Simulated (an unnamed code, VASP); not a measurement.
## Two plane-wave programs on NiO

INCAR

```
PREC     = Accurate       # precision mode
ENCUT    = 520            # plane-wave cutoff, eV
EDIFF    = 1E-7           # SCF threshold, eV
ISMEAR   = 0              # smearing method
SIGMA    = 0.05           # smearing width, eV
LREAL    = F              # projectors in reciprocal space
LASPH    = T              # aspherical terms in the spheres
NELM     = 80             # most SCF steps
ALGO     = Normal         # electronic algorithm
ISIF     = 2              # what is computed and relaxed
LWAVE    = F              # write WAVECAR
LCHARG   = T              # write CHGCAR
GGA      = PE             # functional
LELF     = T              # ELF
LVHAR    = T            
NBANDS   = 15             # bands
```

The input KPOINTS:

```
Automatic mesh
0
Gamma
  14 14 14
```

File POSCAR:

```
NiO
1.0
    1.4705186667      0.8490043481      2.4013337135
   -1.4705186667      0.8490043481      2.4013337135
    0.0000000000     -1.6980086962      2.4013337135
Ni O
1 1
Direct
    1.0000000000      0.0000000000      0.0000000000
    0.5000000000      0.5000000000      0.5000000000
```

Input for the unnamed code:

```yaml
crystal:
  lattice:
    - [1.4705186667, 0.8490043481, 2.4013337135]
    - [-1.4705186667, 0.8490043481, 2.4013337135]
    - [0.0, -1.6980086962, 2.4013337135]
  atoms:
    - { symbol: Ni, position: [1.0, 0.0, 0.0] }
    - { symbol: O, position: [0.5, 0.5, 0.5] }
basis:
  ecutwfc: 420
  ecutrho_ratio: 4
kpoints:
  mp_grid: { grid: [14, 14, 14] }
  band_path:
    path:
      - [[0.0, 0.0, 0.0], [0.49999817, 0.5, -1.83e-06], [0.62499908, 0.37500046, -1.38e-06]]
      - [[0.37500138, 1.38e-06, -0.375], [0.0, 0.0, 0.0], [0.50000092, 9.2e-07, 0.0], [0.5, 0.25000092, -0.25000092], [0.49999817, 0.5, -1.83e-06]]
    npoints: 14
hamiltonian:
  xc: pbe
scf:
  occupations: { method: gaussian, width: 0.05 }
  n_extra_bands: 11
output:
  forces: true
  stress: true
  eigenvalues: true
  populations: true
  dos: { projected: true, de: 0.02, nscf_kmesh: { grid: [21, 21, 21] } }
  bader: true
```

The cell was built by a generator and needn't be a form met in nature.

Alike in both runs: task single point; functional PBE; k mesh 14 × 14 × 14; occupations gaussian, width 0.05 eV; no spin polarisation.

|  | VASP | unnamed code |
| --- | --- | --- |
| version | VASP 6.6.1 | unnamed code |
| potentials or method | VASP PAW PBE potentials, release 64 (Ni, O) | scalar-relativistic, plane waves, PAW |
| plane-wave cutoff (eV) | 520 | 420 |
| valence electrons in the cell | 16 | 24 |

|  | VASP | unnamed code | unnamed code less VASP |
| --- | --- | --- | --- |
| gap on the k mesh at the Fermi level (eV) | none | none | - |
| pressure (GPa) | 0.1 | 0.0 | -0.13 |

A gap of «none» marks a metal or a gap that the smearing closes. The functional is the same, so the differences come from potentials, cutoffs and numerics. The two sets of potentials don't hold the same shells in valence. The unnamed code warned: «near_symmetry_operations_not_taken».

Caveats: the run has no spin polarisation; semilocal functionals often make such compounds metallic where correlation or magnetic order opens a gap, which also shifts bond lengths. Spin polarisation is off, so any magnetic state and its effect on volume and gap are missing.

How long it took:

- unnamed code: 22 s of wall time on 1 thread of an Intel Xeon Platinum 8488C (Sapphire Rapids), started by `dft run input.yaml --threads 1 --pin off --max-ram 2560MiB --backend cpu --events-out ev --progress --plain --runs-dir out`.

Each time is that of a single run on a shared host, so it is rough. A run may also have computed things that aren't shown. The unnamed code was a development build. These times show the scale of the cost.
